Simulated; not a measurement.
Relaxed sheet of ZnSe (a trial structure of the antiPbO type):

```
Zn Se
1.0
     4.02737    0.00000    0.00000
     0.00000    4.02737    0.00000
     0.00000    0.00000   30.00000
Zn Se
2 2
Direct
  0.00000 0.00000 0.50000
  0.50000 0.50000 0.50000
  0.00000 0.50000 0.55044
  0.50000 0.00000 0.44956
```

Computed with an electronic-structure code, DFT PBE+D3(BJ), scalar-relativistic, plane waves, PAW. Cutoff 420 eV; k points 8×8×1 on the computed 4-atom cell (Γ-centred); Gaussian smearing, width 0.02 eV; no spin polarisation. No periodic images along c.

Atoms relax at each strain; stress is positive in compression. Unstrained: gap 2.33 eV, thickness 3.026 Å.

Q: How does it respond to biaxial strain of -4, -2, +2, +4, +7 %?

A:
| strain (%) | ΔE (meV/cell) | σxx (N/m) | σyy (N/m) | gap | thickness (Å) |
| --- | --- | --- | --- | --- | --- |
| -4 | 87.8 | 2.41 | 2.41 | 2.51 eV | 3.158 |
| -2 | 20.3 | 1.08 | 1.08 | 2.57 eV | 3.093 |
| +2 | 19.5 | -0.90 | -0.90 | 2.10 eV | 2.957 |
| +4 | 72.5 | -1.60 | -1.60 | 1.88 eV | 2.882 |
| +7 | 202.6 | -2.40 | -2.40 | 1.58 eV | 2.765 |

Cost: 6 runs of about 6.8 core-minutes in all, on Arm Neoverse V2 (shared hosts).